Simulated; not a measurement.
Theory: DFT PBE, scalar-relativistic, plane waves, PAW, and for the lanthanide a 4f-in-core norm-conserving potential. Cutoff 690 eV, Γ-centred meshes of about 0.25 Å⁻¹ or finer for metals and 0.3 Å⁻¹ for insulators (2π included), Gaussian smearing. No spin polarisation.

All energies are static (0 K, no zero-point motion).

Two forms of Tm2Te3 were relaxed alike.

A.

```yaml
crystal:
  lattice:
    - [3.67282, 2.12050, 3.78174]
    - [-3.67282, 2.12050, 3.78174]
    - [0.00000, -4.24100, 3.78174]
  atoms:
    - { symbol: Tm, position: [0.31640, 0.31640, 0.31640] }
    - { symbol: Tm, position: [0.68360, 0.68360, 0.68360] }
    - { symbol: Te, position: [0.50000, 0.19292, 0.80709] }
    - { symbol: Te, position: [0.80709, 0.50000, 0.19292] }
    - { symbol: Te, position: [0.19292, 0.80709, 0.50000] }
```

B.

```yaml
crystal:
  lattice:
    - [4.33022, 0.00000, 0.00000]
    - [-2.16511, 3.75008, 0.00000]
    - [0.00000, 0.00000, 11.29690]
  atoms:
    - { symbol: Tm, position: [0.33333, 0.66667, 0.32380] }
    - { symbol: Tm, position: [0.66667, 0.33333, 0.67620] }
    - { symbol: Te, position: [0.00000, 0.00000, 0.50000] }
    - { symbol: Te, position: [0.33333, 0.66667, 0.81432] }
    - { symbol: Te, position: [0.66667, 0.33333, 0.18568] }
```

Question: Which would you expect to be lower, and how large is the difference?

Answer: B is lower, by 138 meV/atom. A has space group R32 (No. 155), 35.3 Å³/atom and a gap of 0.95 eV on its mesh; B has space group P-3m1 (No. 164), 36.7 Å³/atom and a gap of 1.10 eV. Counting Te atoms around Tm (those within 1.25 times the shortest such distance or 1.15 times the sum of covalent radii, 1.27 where that leaves under three), A and B both have Tm 6. Both come from trial cells of a structure search.

No dispersion correction is applied, so the spacing and binding between layers, chains or molecules are poorly described (P-3m1), and this can change margins and order among such cells. Spin–orbit coupling, which can matter for Te, is left out. Kohn–Sham gaps at this level usually fall short of measured ones. The missing spin–orbit coupling can work the other way here. Cells relaxed within their symmetry can be saddle points.

The lanthanide is trivalent by construction, without f bands, f moments or other valences.

Run times: two of the runs behind this (PBE cell relaxation; inputs of 5 atoms) took 2.6 min of wall time each, on one thread of Arm Neoverse V2. Launch command: `dft run input.yaml --threads 1 --pin off --max-ram 2816MiB --backend cpu --events-out ev --progress --plain --runs-dir out`. The hosts were shared, so the times are rough. The program was a development build.
